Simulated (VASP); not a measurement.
Here is a VASP 6.6.1 calculation.

The input INCAR:

```
ALGO = Fast ; EDIFF = 1E-4
EDIFFG = -0.08 ; ENCUT = 520
GGA = PE ; IBRION = 2
ISIF = 3 ; ISMEAR = 0
ISPIN = 2 ; LASPH = True
LCHARG = False ; LMAXMIX = 4
LORBIT = 11 ; LREAL = False
LWAVE = False ; MAGMOM = 2 0
NELM = 60 ; NSW = 24
PREC = Normal ; SIGMA = 0.15
```

The input KPOINTS:

```
k-points
0
Gamma
  7 7 7
```

Contents of POSCAR:

```
CoSi
1.0
    2.8859656700      0.0000000000      0.0000000000
    0.0000000000      2.8859656700      0.0000000000
    0.0000000000      0.0000000000      3.0643778800
Co Si
1 1
Direct
    0.5000000000      0.5000000000      0.5000000000
    0.0000000000      0.0000000000      0.0000000000
```

Potentials or basis: VASP PAW PBE potentials, release 64 (Co, Si).

The run is started by

```console
$ cat potpaw_PBE.64/Co/POTCAR potpaw_PBE.64/Si/POTCAR > POTCAR
$ mpirun -np 1 vasp_std > vasp.out
```

Problem. Estimate the space group after relaxing (to 0.05 Å).

Solution. P4/mmm (No. 123).

Problem. Estimate the net moment.

Solution. -0.10 μB per cell.

Problem. Estimate the site moments.

Solution. Co -0.13; Si -0.00 μB.

Final structure:
```yaml
crystal:
  lattice:
    - [2.74051, 0.00000, 0.00000]
    - [0.00000, 2.74051, 0.00000]
    - [0.00000, 0.00000, 2.87697]
  atoms:
    - { symbol: Co, position: [0.50000, 0.50000, 0.50000] }
    - { symbol: Si, position: [0.00000, 0.00000, 0.00000] }
```

Time and hardware: the PBE cell relaxation behind this (2 atoms in its input) needed 28 s of wall time on one MPI rank of Intel Xeon Platinum 8559C (Emerald Rapids). The host was shared with other jobs.
